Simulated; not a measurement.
# Energy ranking of Ti4N3O structures

Level of theory: DFT PBE, scalar-relativistic, plane waves, PAW. Settings: cutoff 420 eV, Γ-centred meshes spaced at most about 0.3 Å⁻¹, and about 0.25 Å⁻¹ or finer for metals (2π included), Gaussian smearing. No spin polarisation.

Formation energies are uncorrected and refer to the elements' standard structures at the same level (N₂, O₂ as molecules).

These are static total energies at zero pressure. Larger cells and other orderings weren't all tried, so the list isn't exhaustive. The k mesh leaves some 4 meV/atom of noise in the energy of each metallic cell.

Invented guesses were relaxed alike, and ends that match in structure were merged. ΔE counts from the first row. Coordination counts N or O atoms around Ti (for each partner element, those within 1.25 times its shortest distance or 1.15 times the sum of covalent radii, where it is the nearest in units of that sum or under 1.3). The ends were matched against large subsets of the Crystallography Open Database and the Materials Project, so a missing match doesn't prove that a structure is unreported.

```csv
#,reached from,type and space group,atoms,Å³/atom,coordination,ΔE (meV/atom),gap on mesh (eV),in databases
1,N and O ordered on rock salt sites,P4/mmm (No. 123),8,9.7,Ti 6,0,0.00,no match
2,N and O ordered on rock salt sites,Pm-3m (No. 221),8,9.6,Ti 6,6,0.00,no match
3,N and O ordered on tungsten carbide sites,P-6m2 (No. 187),8,9.8,Ti 6,206,0.00,no match
```

The first two are tied within the noise. The first: Space group P4/mmm (No. 123), tetragonal, a = 3.011 Å, c = 8.520 Å. Around Ti on a site of symmetry 4/mmm lie 2 N at 2.12 Å and 4 O at 2.13 Å; around Ti on a site of symmetry 4mm lie 5 N at 2.05–2.13 Å and 1 O at 2.21 Å; Ti on a second site of symmetry 4/mmm has 6 N at 2.13–2.14 Å; N on a site of symmetry 4mm is surrounded by 6 Ti at 2.12–2.14 Å; around O lie 6 Ti at 2.13–2.21 Å; 1 more site not described. Its energy over the elements is −1.88 eV/atom. It lies below the elements, which doesn't yet make it stable against other compounds or structures. An observed structure of this formula, if there is one, may be missing.

```cif
data_structure
_symmetry_space_group_name_H-M 'P 1'
_symmetry_Int_Tables_number 1
_cell_length_a 3.0112
_cell_length_b 3.0112
_cell_length_c 8.5199
_cell_angle_alpha 90.000
_cell_angle_beta 90.000
_cell_angle_gamma 90.000
_cell_volume 77.25
loop_
_atom_site_label
_atom_site_type_symbol
_atom_site_fract_x
_atom_site_fract_y
_atom_site_fract_z
_atom_site_occupancy
Ti1 Ti 0.00000 0.00000 0.00000 1
Ti2 Ti 0.50000 0.50000 0.25994 1
Ti3 Ti 0.00000 0.00000 0.50000 1
Ti4 Ti 0.50000 0.50000 0.74006 1
N1 N 0.00000 0.00000 0.24834 1
N2 N 0.50000 0.50000 0.50000 1
N3 N 0.00000 0.00000 0.75166 1
O1 O 0.50000 0.50000 0.00000 1
```

The second: Space group Pm-3m (No. 221), cubic, a = 4.255 Å. Ti on a site of symmetry m-3m has 6 N at 2.13 Å; around Ti on a site of symmetry 4/mmm lie 2 O at 2.13 Å and 4 N at 2.13 Å; N is surrounded by 6 Ti at 2.13 Å; O has 6 Ti at 2.13 Å. Counting N or O atoms around Ti, the first and the second both have Ti 6. Shaken at random and relaxed again, row 1 came back. Cells without such a test can be saddle points.
